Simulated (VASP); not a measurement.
# MgSe in VASP: work function with PBE

Aim: the work function of MgSe with PBE.

All numbers are computed with VASP 6.6.1; they aren't measurements. Logs are shortened: lines on timing, memory, paths and dates and some standing lists are left out, and cuts for length are marked.

**1. The slab as given**

The cell holds a slab with vacuum, 4 atoms: a = 3.892 Å, b = 3.892 Å, c = 16.752 Å, α = 90.00°, β = 90.00°, γ = 90.00°.

The cell was built by a generator and needn't be a form met in nature.

**2. Work function, PBE**

The input, INCAR:

```
PREC = Accurate
ENCUT = 520
EDIFF = 1E-6
ISMEAR = 0
SIGMA = 0.03
LREAL = F
LASPH = T
NELM = 80
ALGO = Fast
ISIF = 2
LWAVE = F
LCHARG = T
LDIPOL = T
IDIPOL = 3
DIPOL = 0.5 0.5 0.500
GGA = PE
LVHAR = T
LVACPOTAV = T
KPAR = 2
```

The input, KPOINTS:

```
Automatic mesh
0
Gamma
  7 7 1
```

The input, POSCAR:

```
MgSe                                    
1.0
    3.8921703300      0.0000000000      0.0000000000
    0.0000000000      3.8921703300      0.0000000000
    0.0000000000      0.0000000000     16.7521800000
  Mg              Se            
     2     2
Direct
     0.0000000000000000    0.0000000000000000    0.4338159199296805
     0.5000000000000000    0.5000000000000000    0.5661840800703195
     0.5000000000000000    0.5000000000000000    0.4083932591439582
     0.0000000000000000    0.0000000000000000    0.5916067408560417
```

Potentials or basis: VASP PAW PBE potentials, release 64 (Mg, Se).

On the command line:

```
> cat potpaw_PBE.64/Mg/POTCAR potpaw_PBE.64/Se/POTCAR > POTCAR
> mpirun -np 2 vasp_std > vasp.out
```

OUTCAR:

```text
PREC = Accurate
   ENCUT = 520
   EDIFF = 1E-6
   ISMEAR = 0
   LREAL = F
   LASPH = T
   NELM = 80
   ISIF = 2
   GGA = PE

 ion  position               nearest neighbor table
   1  0.000  0.000  0.434-   4 2.64   3 2.78   3 2.78   3 2.78   3 2.78   2 3.53   2 3.53   2 3.53
                             2 3.53
   2  0.500  0.500  0.566-   3 2.64   4 2.78   4 2.78   4 2.78   4 2.78   1 3.53   1 3.53   1 3.53
                             1 3.53
   3  0.500  0.500  0.408-   2 2.64   1 2.78   1 2.78   1 2.78   1 2.78
   4  0.000  0.000  0.592-   1 2.64   2 2.78   2 2.78   2 2.78   2 2.78

  LATTYP: Found a simple tetragonal cell.
 ALAT       =     3.8921703300
 C/A-ratio  =     4.3040716566

  Lattice vectors:

 A1 = (   3.8921703300,   0.0000000000,   0.0000000000)
 A2 = (   0.0000000000,   3.8921703300,   0.0000000000)
 A3 = (   0.0000000000,   0.0000000000,  16.7521800000)

Analysis of symmetry for initial positions (statically):
=====================================================================
 Subroutine PRICEL returns:
 Original cell was already a primitive cell.

 Routine SETGRP: Setting up the symmetry group for a
 simple tetragonal supercell.

 Subroutine GETGRP returns: Found 16 space group operations
 (whereof  8 operations were pure point group operations)
 out of a pool of 16 trial point group operations.

The static configuration has the point symmetry C_4v.
 The point group associated with its full space group is D_4h.

Analysis of symmetry for dynamics (positions and initial velocities):
=====================================================================
 Subroutine PRICEL returns:
 Original cell was already a primitive cell.

 Routine SETGRP: Setting up the symmetry group for a
 simple tetragonal supercell.

 Subroutine GETGRP returns: Found 16 space group operations
 (whereof  8 operations were pure point group operations)
 out of a pool of 16 trial point group operations.

The dynamic configuration has the point symmetry C_4v.
 The point group associated with its full space group is D_4h.

 Subroutine INISYM returns: Found 16 space group operations
 (whereof  8 operations are pure point group operations),
 and found     1 'primitive' translations

----------------------------------------------------------------------------------------

                                     Primitive cell

  volume of cell :     253.7786

  direct lattice vectors                    reciprocal lattice vectors
     3.892170330  0.000000000  0.000000000     0.256926063  0.000000000  0.000000000
     0.000000000  3.892170330  0.000000000     0.000000000  0.256926063  0.000000000
     0.000000000  0.000000000 16.752180000     0.000000000  0.000000000  0.059693723

  length of vectors
     3.892170330  3.892170330 16.752180000     0.256926063  0.256926063  0.059693723

  position of ions in fractional coordinates (direct lattice)
     0.000000000  0.000000000  0.433815920
     0.500000000  0.500000000  0.566184080
     0.500000000  0.500000000  0.408393259
     0.000000000  0.000000000  0.591606741

  ion indices of the primitive-cell ions
   primitive index   ion index
                 1           1
                 2           2
                 3           3
                 4           4

----------------------------------------------------------------------------------------

 KPOINTS: Automatic mesh

Automatic generation of k-mesh.
 Grid dimensions read from file:
 generate k-points for:    7    7    1

 Generating k-lattice:

  Cartesian coordinates                     Fractional coordinates (reciprocal lattice)
     0.036703723  0.000000000  0.000000000     0.142857143  0.000000000  0.000000000
     0.000000000  0.036703723  0.000000000     0.000000000  0.142857143  0.000000000
     0.000000000  0.000000000  0.059693723     0.000000000  0.000000000  1.000000000

  Length of vectors
     0.036703723  0.036703723  0.059693723

  Shift w.r.t. Gamma in fractional coordinates (k-lattice)
     0.000000000  0.000000000  0.000000000

 Subroutine IBZKPT returns following result:
 ===========================================

 Found     10 irreducible k-points:

 Following reciprocal coordinates:
            Coordinates               Weight
  0.000000  0.000000  0.000000      1.000000
  0.142857  0.000000  0.000000      4.000000
  0.285714  0.000000  0.000000      4.000000
  0.428571  0.000000  0.000000      4.000000
  0.142857  0.142857  0.000000      4.000000
  0.285714  0.142857  0.000000      8.000000
  0.428571  0.142857  0.000000      8.000000
  0.285714  0.285714  0.000000      4.000000
  0.428571  0.285714  0.000000      8.000000
  0.428571  0.428571  0.000000      4.000000
   k-points           NKPTS =     10   k-points in BZ     NKDIM =     10   number of bands    NBANDS=     12
   number of dos      NEDOS =    301   number of ions     NIONS =      4
   total plane-waves  NPLWV = 113400
   dimension x,y,z NGX =    30 NGY =   30 NGZ =  126
   dimension x,y,z NGXF=    60 NGYF=   60 NGZF=  252
   ions per type =               2   2
   NGX,Y,Z   is equivalent  to a cutoff of  12.81, 12.81, 12.50 a.u.
   NGXF,Y,Z  is equivalent  to a cutoff of  25.63, 25.63, 25.01 a.u.
 SYSTEM =  unknown system
   PREC   = accura    normal or accurate (medium, high low for compatibility)
   ISTART =      0    job   : 0-new  1-cont  2-samecut
   ICHARG =      2    charge: 1-file 2-atom 10-const
   ISPIN  =      1    spin polarized calculation?
   LNONCOLLINEAR =      F non collinear calculations
   LSORBIT =      F    spin-orbit coupling
   LASPH  =      T    aspherical Exc in radial PAW
   ENCUT  =  520.0 eV  38.22 Ry    6.18 a.u.   7.24  7.24 31.15*2*pi/ulx,y,z
   NELM   =     80;   NELMIN=  2; NELMDL= -5     # of ELM steps
   EDIFF  = 0.1E-05   stopping-criterion for ELM
   LREAL  =      F    real-space projection
   EDIFFG = 0.1E-04   stopping-criterion for IOM
   NSW    =      0    number of steps for IOM
   IBRION =     -1    ionic relax: 0-MD 1-quasi-New 2-CG
   NFREE  =      0    steps in history (QN), initial steepest desc. (CG)
   ISIF   =      2    stress and relaxation
   ISYM   =      2    0-nonsym 1-usesym 2-fastsym
   POTIM  = 0.5000    time-step for ionic-motion
   TEBEG  =    0.0;   TEEND  =   0.0 temperature during run
   PSTRESS=    0.0 pullay stress
   NELECT =      16.0000    total number of electrons
   NUPDOWN=      -1.0000    fix difference up-down
   EMIN   =  10.00;   EMAX   =-10.00  energy-range for DOS
   EFERMI =   0.00;   METHOD = LEGACY
   ISMEAR =     0;   SIGMA  =   0.03  broadening in eV -4-tet -1-fermi 0-gaus
   EFERMI_NEDOS =   21; number of points for ismear=-14 and -15
   IALGO  =     68    algorithm
   IMIX   =      4    mixing-type and parameters
     AMIX     =   0.40;   BMIX     =  1.00
     AMIX_MAG =   1.60;   BMIX_MAG =  1.00
  volume/ion in A,a.u.               =      63.44       428.15
  Fermi-wavevector in a.u.,A,eV,Ry     =   0.651573  1.231295  5.776320  0.424548
  Thomas-Fermi vector in A             =   1.721216
   LORBIT       =      0    0 simple, 1 ext, 2 COOP (PROOUT), +10 PAW based schemes
   GGA     = PE    functional components
   LHFCALC =     F    Hartree Fock is set to
   AEXX    =    0.0000 exact exchange contribution
   IVDW    =     0    specifies the selected vdW correction
   LEPSILON=     F    determine dielectric tensor
   LRPA    =     F    only Hartree local field effects (RPA)
 non-spin polarized calculation
 RMM-DIIS sequential band-by-band and
 Gauss-broadening in eV      SIGMA  =   0.03
  energy-cutoff  :      520.00
  volume of cell :      253.78
 maximum number of plane-waves:      6858
 NGX is ok and might be reduce to    30
   NGX = 15   NGY = 15   NGZ = 63

 dipolmoment           0.000000      0.000000      0.000000 electrons x Angstroem

 number of electron      16.0000000 magnetization

 dipolmoment           0.000000      0.000000     -0.000000 electrons x Angstroem

 Free energy of the ion-electron system (eV)
  ---------------------------------------------------
  ext. energy  EPLUGINS =         0.00000000
  ---------------------------------------------------
  free energy    TOTEN  =       -14.49455636 eV

  energy without entropy =      -14.49455636  energy(sigma->0) =      -14.49455636

 E-fermi :  -2.6886     XC(G=0):  -3.8735

 val. band max:       -2.8239595972   @ k =   0.2857   0.0000   0.0000
 cond. band min:      -0.4786114633   @ k =   0.0000   0.0000   0.0000
 fundamental gap:      2.3453481339
 Fermi energy:        -2.6886323701

 k-point     1 :       0.0000    0.0000    0.0000
  band No.  band energies     occupation
      1     -14.7832      2.00000
      2     -14.2099      2.00000
      3      -5.6927      2.00000
      4      -3.6843      2.00000
      5      -3.6843      2.00000
      6      -3.6536      2.00000
      7      -2.9485      2.00000
      8      -2.9485      2.00000
      9      -0.4786      0.00000
     10       0.0813      0.00000
     11       2.0130      0.00000
     12       2.2193      0.00000

 k-point     2 :       0.1429    0.0000    0.0000
  band No.  band energies     occupation
      1     -14.6924      2.00000
      2     -14.1611      2.00000
      3      -5.6481      2.00000
      4      -4.7136      2.00000
      5      -3.7553      2.00000
      6      -3.5893      2.00000
      7      -3.3113      2.00000
      8      -2.9047      2.00000
      9       0.2957      0.00000
     10       0.5477      0.00000
     11       2.2314      0.00000
     12       2.7291      0.00000
[... 91 lines left out ...]
 k-point     9 :       0.4286    0.2857    0.0000
  band No.  band energies     occupation
      1     -13.9638      2.00000
      2     -13.8629      2.00000
      3      -6.0877      2.00000
      4      -6.0440      2.00000
      5      -4.8262      2.00000
      6      -4.4758      2.00000
      7      -3.9537      2.00000
      8      -3.5413      2.00000
      9       0.4112      0.00000
     10       0.7374      0.00000
     11       2.4299      0.00000
     12       2.7497      0.00000

 k-point    10 :       0.4286    0.4286    0.0000
  band No.  band energies     occupation
      1     -13.8100      2.00000
      2     -13.7723      2.00000
      3      -6.0079      2.00000
      4      -5.9388      2.00000
      5      -5.0904      2.00000
      6      -4.8548      2.00000
      7      -3.9528      2.00000
      8      -3.7644      2.00000
      9      -0.2760      0.00000
     10      -0.1151      0.00000
     11       2.3293      0.00000
     12       2.4350      0.00000

------------------------ aborting loop because EDIFF is reached ----------------------------------------

  FORCE on cell =-STRESS in cart. coord.  units (eV):
  Direction    XX          YY          ZZ          XY          YZ          ZX
  --------------------------------------------------------------------------------------
  -------------------------------------------------------------------------------------
  Total       -2.5372139     -2.5372139     -0.0099543      0.0000000      0.0000000     -0.0000000
  in kB      -16.0181610    -16.0181610     -0.0628443      0.0000000      0.0000000     -0.0000000
  external PRESSURE =     -10.6997221 kB  Pullay stress =       0.0000000 kB

 VOLUME and BASIS-vectors are now :
 -----------------------------------------------------------------------------
  energy-cutoff  :      520.00
  volume of cell :      253.78
      direct lattice vectors                 reciprocal lattice vectors
     3.892170330  0.000000000  0.000000000     0.256926063  0.000000000  0.000000000
     0.000000000  3.892170330  0.000000000     0.000000000  0.256926063  0.000000000
     0.000000000  0.000000000 16.752180000     0.000000000  0.000000000  0.059693723

 POSITION                                       TOTAL-FORCE (eV/Angst)
 -----------------------------------------------------------------------------------
      0.00000      0.00000      7.26736         0.000000     -0.000000     -0.004125
      1.94609      1.94609      9.48482         0.000000     -0.000000      0.004125
      1.94609      1.94609      6.84148         0.000000      0.000000      0.004947
      0.00000      0.00000      9.91070         0.000000     -0.000000     -0.004947
 -----------------------------------------------------------------------------------
    total drift:                                0.000000     -0.000000      0.000000

  FREE ENERGIE OF THE ION-ELECTRON SYSTEM (eV)
  ---------------------------------------------------
  free  energy   TOTEN  =       -14.4945563569 eV

  energy  without entropy=      -14.4945563569  energy(sigma->0) =      -14.49455636

 vacuum level on the upper side and lower side of the slab         2.781         2.781
```

It took 40 s on 2 MPI ranks of Intel Xeon Platinum 8488C (Sapphire Rapids), shared host; peak memory 0.32 GiB.

Results:

- Free energy: -14.4946 eV
- Largest force: 0.005 eV/Å
- Band gap on the k mesh: 2.35 eV, indirect (least direct gap 2.47 eV)
- Ionisation potential of the upper face: 5.60 eV

Forces on the atoms (eV/Å):
```
Mg   0.000  0.000 -0.004
Mg   0.000  0.000  0.004
Se   0.000  0.000  0.005
Se   0.000  0.000 -0.005
```

Levels at points of the mesh, in eV from the valence-band top:
```tsv
k point	band 5	band 6	band 7	band 8	band 9	band 10	band 11	band 12
(0.00, 0.00, 0.00)	-0.86	-0.83	-0.12	-0.12	2.35	2.91	4.84	5.04
```

PBE gaps usually lie below the measured ones, often by a third to a half.
